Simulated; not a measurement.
**Is this ZrTiGe4 structure a true minimum?**

It was reached by relaxing an invented guess, and it needn't be the stable form of this composition.

All numbers below come from an electronic-structure code, DFT PBE, scalar-relativistic, plane waves, PAW. Cutoff 420 eV; k points 10×10×10 on the computed 6-atom cell (Γ-centred); Gaussian smearing, width 0.10 eV; no spin polarisation.

The cell below (6 atoms, space group Amm2 (No. 38)) is relaxed within its symmetry.

```
Zr Ti Ge
1.0
     3.76612    0.00000    0.00000
     0.00000    1.88544    7.37579
     0.00000   -1.88544    7.37579
Zr Ti Ge
1 1 4
Direct
  0.00000 0.89434 0.89434
  0.50000 0.10393 0.10393
  0.50000 0.44493 0.44493
  0.00000 0.56683 0.56683
  0.00000 0.24520 0.24520
  0.50000 0.74477 0.74477
```

For the test a repeat of it with 12 atoms (edges 3.77, 7.54, 7.61 Å) was strained at random (σ = 1.5 % a component), the atoms were moved at random (σ = 0.05 Å), and all was relaxed again on a coarse 6×4×4 mesh (in the run’s order of axes) with 0.20 eV smearing, with no symmetry imposed.

Question: Is the structure stable against such a distortion?

Answer: It returns, within 1 meV/atom of the unmoved cell on that mesh and with the same symmetry when read at 0.1 Å. So it is stable against the distortions that fit this cell and that this random move excites. Modes that don't fit the cell aren't tested.

Wall-clock times, where recorded: PBE single point (12 atoms), 27 s; PBE cell relaxation (2 runs, 6 to 12 atoms), 2.5 to 5.3 min each. They ran on 4 threads of Intel Xeon at 2.5 GHz (Skylake/Cascade Lake). This isn't a like-for-like benchmark. The hosts were shared with other jobs. The program was a development build.
